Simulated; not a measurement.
## What strain does to RbGeBr3 (cubic perovskite)

RbGeBr3 (cubic perovskite), relaxed with r2SCAN in a plane-wave code. Space group Pm-3m (No. 221), cubic; conventional cell a = 5.518 Å, 33.60 Å³ an atom. Rb is surrounded by 12 Br at 3.90 Å; Ge is surrounded by 6 Br at 2.76 Å; Br is surrounded by 2 Ge at 2.76 Å and 4 Rb at 3.90 Å.

The axes x, y and z are those of this cell:
```xyz
5
Lattice="5.5178 0.0000 0.0000 0.0000 5.5178 0.0000 0.0000 0.0000 5.5178" Properties=species:S:1:pos:R:3 pbc="T T T"
Rb    0.0000    0.0000    0.0000
Ge    2.7589    2.7589    2.7589
Br    2.7589    2.7589    0.0000
Br    2.7589    0.0000    2.7589
Br    0.0000    2.7589    2.7589
```

Unstrained: With PBE the gap is 0.535 eV and direct, at R. r2SCAN gives a direct gap of 0.647 eV at R. HSE06 gives a direct gap of 0.989 eV at R. Meshes: PBE 6×6×6, r2SCAN 6×6×6, HSE06 4×4×4. Strains are changes of length per length. After each strain the atoms were relaxed again with r2SCAN within the symmetry that the strain leaves, so tilts or polar shifts that break it weren't tested; points keep the names that they have in the unstrained zone. No spin polarisation. The prototype was imposed, so other structures may be more stable.

Changes of the least gap in eV (an overlap counts as a negative gap):

| strain | volume change (%) | space group | PBE | r2SCAN | HSE06 | energy rise, r2SCAN (meV/atom) |
| --- | --- | --- | --- | --- | --- | --- |
| uniaxial -3.0 % along x | -3.0 | P4/mmm | -0.247 | -0.262 | -0.272 | 4.5 |
| isotropic +1.5 % on every length | +4.6 | Pm-3m | +0.207 | +0.221 | +0.236 | 7.0 |
| epitaxial -2.0 % in the xy plane, free normal strain +0.76 % | -3.2 | P4/mmm | -0.316 | -0.335 | -0.344 | 4.1 |
| isotropic +2.5 % on every length | +7.7 | Pm-3m | +0.331 | +0.355 | +0.379 | 16.8 |

Uniaxial -3.0 % along x, other directions held. HSE06: the gap goes from 0.989 to 0.717 eV (-0.272 eV). Stress change with r2SCAN, compression positive: xx +1.94, yy +0.32, zz +0.32 GPa.

Isotropic +1.5 % on every length. HSE06: the gap goes from 0.989 to 1.225 eV (+0.236 eV). Stress change with r2SCAN, compression positive: xx -1.00, yy -1.00, zz -1.00 GPa. For HSE06, dE_g/d ln V = 5.3 eV over this step.

Epitaxial -2.0 % in the xy plane, free normal strain +0.76 %. HSE06: the gap goes from 0.989 to 0.645 eV (-0.344 eV). Stress change with r2SCAN, compression positive: xx +1.38, yy +1.38, zz 0.00 GPa.

Isotropic +2.5 % on every length. HSE06: the gap goes from 0.989 to 1.368 eV (+0.379 eV). Stress change with r2SCAN, compression positive: xx -1.55, yy -1.55, zz -1.55 GPa. For HSE06, dE_g/d ln V = 5.1 eV over this step.

The runs are scalar-relativistic, without spin-orbit coupling.

The meshes of the hybrids are coarse, so their gaps aren't converged to the digits shown.

Wall time of the runs with 5 atoms in the input: PBE single point (5 runs), 3.2 to 6.4 s each; r2SCAN single point (5 runs), 8.5 to 14 s each; HSE06 single point (5 runs), 86 s to 1.8 min each. They ran on 2 threads of Arm Neoverse V2. Launch command: `dft run input.yaml --threads 2 --pin off --max-ram 2211MiB --backend cpu --events-out ev --progress --plain --runs-dir out`. This isn't a like-for-like benchmark. The hosts were shared, so the times are rough. The program was a development build.
